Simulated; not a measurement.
Time and memory for Ga2H6Se3O12

```yaml
crystal:
  lattice:
    - [4.6115, 2.6624507664, 6.647]
    - [-4.6115, 2.6624507664, 6.647]
    - [0.0, -5.3249015327, 6.647]
  atoms:
    - { symbol: Ga, position: [0.1218732296, 0.1218732296, 0.1218732296] }
    - { symbol: Ga, position: [0.6218732296, 0.6218732296, 0.6218732296] }
    - { symbol: Ga, position: [0.3598908255, 0.3598908255, 0.3598908255] }
    - { symbol: Ga, position: [0.8598908255, 0.8598908255, 0.8598908255] }
    - { symbol: H, position: [0.1930380977, 0.3260162924, 0.7161074099] }
    - { symbol: H, position: [0.7161074099, 0.1930380977, 0.3260162924] }
    - { symbol: H, position: [0.3260162924, 0.7161074099, 0.1930380977] }
    - { symbol: H, position: [0.2161074099, 0.8260162924, 0.6930380977] }
    - { symbol: H, position: [0.8260162924, 0.6930380977, 0.2161074099] }
    - { symbol: H, position: [0.6930380977, 0.2161074099, 0.8260162924] }
    - { symbol: H, position: [0.3871751744, 0.3521309256, 0.6590629722] }
    - { symbol: H, position: [0.6590629722, 0.3871751744, 0.3521309256] }
    - { symbol: H, position: [0.3521309256, 0.6590629722, 0.3871751744] }
    - { symbol: H, position: [0.1590629722, 0.8521309256, 0.8871751744] }
    - { symbol: H, position: [0.8521309256, 0.8871751744, 0.1590629722] }
    - { symbol: H, position: [0.8871751744, 0.1590629722, 0.8521309256] }
    - { symbol: Se, position: [0.4647011322, 0.9117971616, 0.8509290713] }
    - { symbol: Se, position: [0.8509290713, 0.4647011322, 0.9117971616] }
    - { symbol: Se, position: [0.9117971616, 0.8509290713, 0.4647011322] }
    - { symbol: Se, position: [0.3509290713, 0.4117971616, 0.9647011322] }
    - { symbol: Se, position: [0.4117971616, 0.9647011322, 0.3509290713] }
    - { symbol: Se, position: [0.9647011322, 0.3509290713, 0.4117971616] }
    - { symbol: O, position: [0.2604082998, 0.9092910787, 0.0250083609] }
    - { symbol: O, position: [0.0250083609, 0.2604082998, 0.9092910787] }
    - { symbol: O, position: [0.9092910787, 0.0250083609, 0.2604082998] }
    - { symbol: O, position: [0.5250083609, 0.4092910787, 0.7604082998] }
    - { symbol: O, position: [0.4092910787, 0.7604082998, 0.5250083609] }
    - { symbol: O, position: [0.7604082998, 0.5250083609, 0.4092910787] }
    - { symbol: O, position: [0.3369952685, 0.2074053692, 0.9863134859] }
    - { symbol: O, position: [0.9863134859, 0.3369952685, 0.2074053692] }
    - { symbol: O, position: [0.2074053692, 0.9863134859, 0.3369952685] }
    - { symbol: O, position: [0.4863134859, 0.7074053692, 0.8369952685] }
    - { symbol: O, position: [0.7074053692, 0.8369952685, 0.4863134859] }
    - { symbol: O, position: [0.8369952685, 0.4863134859, 0.7074053692] }
    - { symbol: O, position: [0.2880456021, 0.3768242509, 0.6130730531] }
    - { symbol: O, position: [0.6130730531, 0.2880456021, 0.3768242509] }
    - { symbol: O, position: [0.3768242509, 0.6130730531, 0.2880456021] }
    - { symbol: O, position: [0.1130730531, 0.8768242509, 0.7880456021] }
    - { symbol: O, position: [0.8768242509, 0.7880456021, 0.1130730531] }
    - { symbol: O, position: [0.7880456021, 0.1130730531, 0.8768242509] }
    - { symbol: O, position: [0.6132101304, 0.8422412187, 0.9723949228] }
    - { symbol: O, position: [0.9723949228, 0.6132101304, 0.8422412187] }
    - { symbol: O, position: [0.8422412187, 0.9723949228, 0.6132101304] }
    - { symbol: O, position: [0.4723949228, 0.3422412187, 0.1132101304] }
    - { symbol: O, position: [0.3422412187, 0.1132101304, 0.4723949228] }
    - { symbol: O, position: [0.1132101304, 0.4723949228, 0.3422412187] }
kpoints:
  mp_grid: { grid: [4, 4, 4] }
scf:
  occupations: { method: fermi_dirac, width: 0.02 }
hamiltonian:
  xc: r2scan
  pseudopotentials: { kind: paw }
output:
  forces: true
  stress: true
  populations: true
  efg:
    quadrupole_moments_barn: { Ga: 0.107, H: 0.00285783, O: -0.02558 }
    contact_densities: true
  write_density: true
  write_potential: true
  elf: true
  volumetric_format: npy
```

```sh
dft run input.yaml --threads 1 --pin off --max-ram 3072MiB --backend cpu --events-out ev --progress --plain --runs-dir out
```

It runs on 1 thread of Intel Xeon Platinum 8259CL CPU @ 2.50GHz (Skylake/Cascade Lake) (x86_64; 16 cores open to the job, memory cap 3.0 GiB, no GPU), a shared host with a load of 0.2 a core.

Question: Estimate the wall time and the peak memory.

Answer: About 6.2 min of wall time (5.9 min of CPU time) and 2.6 GiB. The run holds 304 valence electrons in 198 bands, about 12439 plane waves a k-point and 13 irreducible k-points, and took 9 SCF iterations. Times on a shared host vary by tens of per cent.
